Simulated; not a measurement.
The calculation used an electronic-structure code, DFT PBE, scalar-relativistic, plane waves, PAW. All cells share a 420 eV cutoff and Γ-centred k meshes spaced at most about 0.3 Å⁻¹ (2π included). No spin polarisation in the final relaxations.

These are static total energies at zero pressure. All come from trial cells, and lower structures may exist.

Question: Which of these relaxed structures of Al5InN6 is the lowest in energy?
A. Space group P4/mmm (No. 123), tetragonal, a = 2.987 Å, c = 12.617 Å. Around Al on a site of symmetry 4mm lie 1 N at 1.99 Å, 4 N at 2.11 Å and 1 N at 2.34 Å; Al on a second site of symmetry 4mm is surrounded by 2 N at 1.98 Å and 4 N at 2.11 Å; In has 4 N at 2.11 Å and 2 N at 2.35 Å; around N on a site of symmetry 4/mmm lie 4 In at 2.11 Å and 2 Al at 2.34 Å; 4 more sites not described.
B. Space group P-3m1 (No. 164), trigonal, a = 2.952 Å, c = 14.599 Å. Al on a site of symmetry -3m is surrounded by 6 N at 2.07 Å; around Al on a site of symmetry 3m lie 6 N at 2.07 Å; In has 6 N at 2.27 Å; N on its first site is surrounded by 6 Al at 2.07 Å; 3 more sites not described.
C. Space group P-4m2 (No. 115), tetragonal, a = 3.185 Å, c = 13.546 Å. Al on a site of symmetry 2mm has 4 N at 1.92 Å; around Al on a site of symmetry -4m2 lie 4 N at 1.92 Å; around In lie 4 N at 2.14 Å; around N on its first site lie 4 Al at 1.92 Å; 3 more sites not described.

Answer: C. It has Al and In ordered on zinc blende sites, space group P-4m2 (No. 115); the next, B, with Al and In ordered on rock salt sites, space group P-3m1 (No. 164), lies 214 meV/atom higher. Counting N atoms around Al and In (those within 1.25 times the shortest such distance or 1.15 times the sum of covalent radii), the lowest has Al 4, In 4 and the next has Al 6, In 6.

Cells relaxed within their symmetry can be saddle points. Some candidate types were left out of the draw beforehand, so a known form may be missing.

Time and hardware: 3 of the runs behind this (PBE cell relaxation; inputs of 12 atoms) took 38 to 77 s of wall time each, on one thread of Arm Neoverse V1. Launch command: `dft run input.yaml --threads 1 --pin off --max-ram 2560MiB --backend cpu --events-out ev --progress --plain --runs-dir out`. The hosts were shared with other jobs. The program was a development build.
